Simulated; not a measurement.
TiAs:

```
Ti As
1.0
     3.19461    0.00000    0.00000
     0.00000    3.19461    0.00000
     0.00000    0.00000    3.19461
Ti As
1 1
Direct
  0.50000 0.50000 0.50000
  0.00000 0.00000 0.00000
```

The cell was built by a generator and needn't be a form met in nature.

Base run:

* Program: an electronic-structure code
* Functional: PBEsol
* Potentials or basis: built-in PAW
* Cutoff: 420 eV (not typed: the program's choice for these potentials)
* k mesh: 8 × 8 × 8
* Occupations: fermi-dirac, width 0.05 eV
* Spin: no spin polarisation

Its results: band gap on the k mesh none (metal or under the smearing width); pressure -5.2 GPa.

**Question.** The run is repeated on the same cell with these changes: functional from PBEsol to RPBE. What comes out?

**Answer.** Band gap on the k mesh none (metal or under the smearing width); pressure 2.7 GPa.

RPBE binds less tightly than PBEsol, so the same cell stands under more pressure.

Caveats: the PAW data sets come from PBE, with cores solved anew for the run's functional, which leaves a small shift of forces and pressure.

Wall times with 2 atoms in the input: RPBE band structure, 2.2 s; PBEsol band structure, 4.7 s. They ran on 2 threads of Intel Xeon at 2.7 GHz. Each time covers all that its run computed. The hosts were shared with other jobs. The program was a development build.
